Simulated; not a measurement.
Polymorphs of Rb₃Sc₂N₃

Computed with an electronic-structure code, DFT PBE, scalar-relativistic, plane waves, PAW. All cells share a 420 eV cutoff and Γ-centred k meshes spaced at most about 0.3 Å⁻¹ (about 0.25 or finer for metals, 2π included). No spin polarisation.

Energies over the elements count from the elements' standard structures at the same level (N₂ as a molecule), with no fitted energy shifts.

Temperature and zero-point effects are left out. The comparison covers the computed candidates alone. The k mesh leaves some 4 meV/atom of noise in the energy of each metallic cell.

Invented guesses were relaxed alike, and ends that match in structure were merged. ΔE counts from the first row. Coordination counts N atoms around Rb and Sc (those within 1.25 times the shortest such distance or 1.15 times the sum of covalent radii, 1.27 where that leaves under three; a plus sign parts nearer from farther groups; the shortest distance is added where it exceeds 1.18 times the sum of covalent radii; a slash parts the counts of unlike sites). The ends were matched against large subsets of the Crystallography Open Database and the Materials Project, so a missing match doesn't prove that a structure is unreported.

```
#            reached from  type and space group  atoms  Å³/atom                        coordination  ΔE (meV/atom)  gap on mesh (eV)  in databases
1             random cell           P-1 (No. 2)      8     33.4           Rb 2 from 6.5 Å/1+4, Sc 6              0              0.00      no match
2             random cell       P-3m1 (No. 164)      8     39.4                        Rb 3/6, Sc 3            303              0.00      no match
3             random cell        R-3m (No. 166)      8     25.4                          Rb 4, Sc 3            355              0.00      no match
4  Ti3In3Rh2 type (P-62m)       P-62m (No. 189)      8     25.2                        Rb 2+4, Sc 3            360              0.05      no match
5    K3Ag3As2 type (R-3m)        R-3m (No. 166)      8     30.0  Rb 6 from 3.6 Å/6 from 3.7 Å, Sc 3            363              0.00      no match
```

The lowest: Space group P-1 (No. 2), triclinic, a = 4.275 Å, b = 4.275 Å, c = 14.637 Å, α = 90.8°, β = 90.3°, γ = 90.0°. Around Rb on a site of symmetry 1 lie 1 N at 3.06 Å, 4 Sc at 3.70–3.77 Å and 4 N at 3.74–3.82 Å; around Rb on a site of symmetry -1 lie 4 Rb at 4.27–4.28 Å; Sc on its first site is surrounded by 2 N at 2.14 Å, 4 N at 2.28 Å, 4 Sc at 3.02 Å and 4 Rb at 3.72–3.74 Å; around Sc on its second site lie 2 N at 2.14 Å, 4 N at 2.28 Å, 4 Sc at 3.02 Å and 4 Rb at 3.70–3.77 Å; N on a site of symmetry 1 has 1 N at 1.58 Å and 4 Sc at 2.28 Å; 1 more site not described. Its energy over the elements is −0.58 eV/atom. Whether it is stable depends on the other phases of the system, which aren't compared here. An observed structure of this formula, if there is one, may be missing.

```xyz
8
Lattice="4.2752 0.0000 0.0000 -0.0012 4.2750 0.0000 -0.2155 -0.0737 14.6355" Properties=species:S:1:pos:R:3 pbc="T T T"
Rb   -0.0512    2.1179    4.2571
Rb    4.1096    2.0834   10.3784
Rb    2.1376    0.0000    0.0000
Sc   -0.1077   -0.0369    7.3178
Sc    2.0292    2.1006    7.3178
N     2.0313   -0.0364    8.1071
N     2.0272    4.2377    6.5284
N    -0.1084    2.1006    7.3178
```

The second: Space group P-3m1 (No. 164), trigonal, a = 6.563 Å, c = 8.444 Å. Rb on a site of symmetry 3m is surrounded by 3 N at 3.07 Å, 1 Sc at 3.11 Å and 3 Sc at 4.16 Å; around Rb on a site of symmetry -3m lie 6 N at 3.28 Å and 6 Sc at 3.85 Å; around Sc lie 3 N at 2.02 Å, 1 Rb at 3.11 Å, 3 Rb at 3.85 Å, 3 Sc at 4.03 Å and 3 Rb at 4.16 Å; N is surrounded by 2 Sc at 2.02 Å, 2 Rb at 3.07 Å, 2 Rb at 3.28 Å and 4 N at 3.28 Å. Counting N atoms around Rb and Sc, the first has Rb 2 from 6.5 Å/1+4, Sc 6 and the second has Rb 3/6, Sc 3. The first holds N–N pairs (shortest 1.58 Å); in the second the shortest N–N distance is 3.28 Å. Cells relaxed within their symmetry can be saddle points. Some candidate types were left out of the draw beforehand, so a known form may be missing.
